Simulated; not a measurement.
A single-point calculation of SnS2 as a 1T monolayer with a PAW code, at the level PBE. The cell was relaxed with r2SCAN and then strained (uniaxial +3.0 % along x, other directions held), with the atoms relaxed again with r2SCAN; k points keep the names of the unstrained zone.

input.yaml:
```yaml
crystal:
  lattice:
    - [3.7806967797, 0.0, 0.0]
    - [-1.8903483899, 3.1788150051, 0.0]
    - [0.0, 0.0, 29.6879249488]
  atoms:
    - { symbol: Sn, position: [0.0, 0.0, 0.3031535554] }
    - { symbol: S, position: [0.3330996384, 0.6661992767, 0.3517625729] }
    - { symbol: S, position: [0.6669003616, 0.3338007233, 0.2545445379] }
  periodic: [true, true, false]
kpoints:
  mp_grid: { grid: [12, 12, 1] }
  band_path:
    path:
      - [0.0, 0.0, 0.0]
      - [0.5, 0.0, 0.0]
      - [0.3333333333, 0.3333333333, 0.0]
      - [0.171875, -0.002604, 0.0]
      - [0.0, 0.5, 0.0]
    npoints: 1
hamiltonian:
  xc: pbe
scf:
  occupations: { method: fermi_dirac, width: 0.02 }
  n_extra_bands: 4
output:
  forces: true
  stress: true
  eigenvalues: true
```

Run as `dft run input.yaml --threads 2 --pin off --max-ram 20275MiB --backend cpu --events-out ev --progress --plain --runs-dir out`. It took 8.7 s on 2 threads of AMD EPYC 7R13 Processor (Zen 3) (shared host), load about 4.1 per core; peak host memory 0.85 GiB.

**Question.** What does the program print?

**Answer.** What the program printed (shortened):
```
scf.n_extra_bands = 4 over 13 filled bands (N_el = 26.0): the run solves 17 bands
Functional definition: PBE
Crystal: 3 atoms, lattice volume = 356.794 Å³
Basis set: ecut = 420 eV, 6979 PW (Γ)
Symmetry: 4 space group operations
Space group: C2/m (ITA 12)
k-points: 43 of 144
preconditioner: auto → none  [insulator: Δε(μ)=1.498 eV  σ=0.020 eV  ℏωp=10.0 eV]
SCF 1 converged in 7 iterations: F = -7829.459869 eV  dr2 = 8.05e-8
Free energy (F): -7829.459869 eV
Fermi energy:    -6.109203 eV
--- Forces (eV/Å), atoms counted from 1 ---
  atom   1  Sn      0.00000      0.00000      0.00000
  atom   2  S       0.00000      0.01335      0.27516
  atom   3  S       0.00000    -0.01335    -0.27516
--- 2D stress c σ (N/m, compression-positive) ---
       -0.733587       0.000000       0.000000
        0.000000       0.701873       0.000000
        0.000000       0.000000       0.000000
  P = ½ c Tr σ = -0.0159 N/m
--- Band table (eV; the first three rows and the last of 43) ---
  k-point 0: bands = […, -11.5156, -7.5438, -7.4699, -7.3206, -7.1146, -6.9935, -4.6100, -3.2061, -1.6993, -1.3523]
  k-point 1: bands = […, -11.5456, -7.9257, -7.7280, -7.4890, -7.2391, -7.0180, -4.3020, -2.8666, -1.5138, -1.4560]
  k-point 2: bands = […, -11.6906, -8.9054, -8.1778, -7.9005, -7.3730, -6.9794, -4.0605, -2.4272, -1.0926, -1.0644]
  k-point 42: bands = […, -13.3128, -10.5252, -9.9062, -9.1084, -7.7283, -7.0326, -4.0172, -0.9196, -0.1777, 0.1891]
```
The trailing digits, and the zero of the energies, depend on the potentials and thresholds.

The rows of the band table are 0: (0, 0, 0) = Γ, 1: (0, 0.083, 0), 2: (0, 1/6, 0), 42: (-1/2, 1/4, 0).

bands.tsv, columns around the gap (it counts bands from 0):
```tsv
# k_distance	band_8	band_9	band_10	band_11	band_12	band_13	band_14	band_15	band_16
# fermi_ev = -6.109203
# [0, 0, 0] at k_distance = 0.000000
# [0.5, 0, 0] at k_distance = 0.966782
# [0.3333333333, 0.3333333333, 0] at k_distance = 1.533263
# [0.171875, -0.002604, 0] at k_distance = 2.399448
# [0, 0.5, 0] at k_distance = 3.271151
# levels_relative_to = fermi_ev
0.000	-1.435	-1.361	-1.211	-1.005	-0.884	1.499	2.903	4.410	4.757
0.967	-4.896	-2.979	-2.578	-1.117	-0.944	0.928	4.141	5.760	5.883
1.533	-4.211	-4.166	-3.737	-1.269	-1.216	2.027	5.615	5.655	6.728
2.399	-2.931	-1.959	-1.843	-1.244	-0.771	2.080	3.853	4.769	5.287
3.271	-4.892	-3.204	-2.541	-1.125	-1.111	0.738	3.869	5.769	5.819
```
In order the rows are Γ, M, K, (0.172, -0.003, 0), M.

The PBE gap is indirect, 1.51 eV (k = (0.172, -0.003, 0) to M), below the direct gap of 1.85 eV at M. The mean stress is close to zero (-0.02 N/m). The largest force is 0.28 eV/Å.

No spin polarisation. The prototype was imposed, so other structures may be more stable.

Spin-orbit coupling is left out, which matters wherever the heavy atoms make up the band edges.
